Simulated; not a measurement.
This script drives the Python package of the program (0.2.0).

`hfir3.py`
```python
import warnings

import dft as az
import numpy as np
import spglib


def cu3au(A, B, a):
    return (
        az.Lattice.cubic(a)
        .space_group(221)
        .atom(A, (0, 0, 0))
        .atom(B, (0, 0.5, 0.5))
    )


def fe3al(first, second, a):
    return (
        az.Lattice.fcc(a)
        .space_group(225)
        .atom(first, (0, 0, 0))
        .atom(second, (0.5, 0.5, 0.5))
        .atom(second, (0.25, 0.25, 0.25))
        .primitive()
    )


def reo3(a_site, b_site, a):
    return (
        az.Lattice.cubic(a)
        .space_group(221)
        .atom(a_site, (0, 0, 0))
        .atom(b_site, (0.5, 0, 0))
    )


def run_phase(name, crystal):
    calc = (
        crystal.calculation()
        .functional("r2SCAN")
        .basis(600)
        .kpoints(spacing=0.27)
        .occupations("fermi_dirac", width=0.05)
        .stress()
        .band_table()
    )
    calc = calc.relax(force_tolerance=0.02, cell=True)
    return calc.run(threads=1)

def relaxed_twice(name, crystal):
    # the second pass draws mesh and plane waves anew for the relaxed cell
    first = run_phase(name, crystal)
    again = az.Crystal(lattice=az.Lattice.of(first.lattice.cell_ang))
    for site in first.report["lattice"]["sites"]:
        again = again.atom(site["symbol"], site["position_frac"])
    return run_phase(name, again)


def volume_per_atom(outcome):
    return abs(np.linalg.det(outcome.lattice.cell_ang)) / len(outcome.lattice.sites)


def pressure_gpa(outcome):
    return float(np.trace(outcome.report["stress_gpa"]) / 3)


def space_group(outcome):
    sites = outcome.report["lattice"]["sites"]
    kinds = sorted({site["symbol"] for site in sites})
    cell = (outcome.lattice.cell_ang, [site["position_frac"] for site in sites], [kinds.index(site["symbol"]) for site in sites])
    return spglib.get_spacegroup(cell, symprec=0.01)

warnings.simplefilter("ignore")

phases = {}
phases["Cu3Au"] = cu3au("Hf", "Ir", 3.93)
phases["Fe3Al"] = fe3al("Hf", "Ir", 6.23)
phases["ReO3"] = reo3("Hf", "Ir", 4.28)

done = {}
for name, crystal in phases.items():
    done[name] = relaxed_twice(name, crystal)
    print(f"{name}: {done[name].report['energy_sigma0_ev']:.4f} eV, {len(done[name].lattice.sites)} atoms")

energy = {name: o.report["energy_sigma0_ev"] / len(o.lattice.sites) for name, o in done.items()}
lowest = min(energy.values())
rows = [(name, len(o.lattice.sites), 1000 * (energy[name] - lowest), volume_per_atom(o), pressure_gpa(o), space_group(o)) for name, o in done.items()]
rows.sort(key=lambda row: row[2])
print("     phase       atoms  dE (meV/atom)  V (A^3/atom)     P (GPa)  space group")
for row in rows:
    print(f"{str(row[0]):>10}  {row[1]:10d}  {row[2]:13.1f}  {row[3]:12.3f}  {row[4]:10.2f}  {str(row[5]):>11}")
print("lowest in energy:", rows[0][0])
```

It is started by `python hfir3.py`. Estimate its wall time and peak memory on 1 thread of Intel(R) Xeon(R) 6975P-C (Granite Rapids), with other jobs on the host.

It took about 2.4 min, with a peak of 0.88 GiB, for 6 runs of the engine.

Output of `python hfir3.py`:
```text
Cu3Au: -51582.6231 eV, 4 atoms
Fe3Al: -51579.8393 eV, 4 atoms
ReO3: -51569.5338 eV, 4 atoms
     phase       atoms  dE (meV/atom)  V (A^3/atom)     P (GPa)  space group
     Cu3Au           4            0.0        15.319       -0.00  Pm-3m (221)
     Fe3Al           4          696.0        15.915        0.00  Fm-3m (225)
      ReO3           4         3272.3        28.210       -0.00  Pm-3m (221)
lowest in energy: Cu3Au
```

What to keep in mind:
- Total energies depend on the potentials; only differences at equal settings carry meaning.
- Spin is left out of this run.
- For the metals among these phases the mesh is modest: differences between phases can be off by up to 40 meV an atom.
- Pressure is positive in compression.
- Spin-orbit coupling, which matters for elements this heavy, is left out.
- The cells are built on prototypes, so most aren't the phase found in nature. Rows bear the name of their start, and a relaxation keeps or raises the symmetry. Differences under about 40 meV an atom lie within the error of mesh and functional.
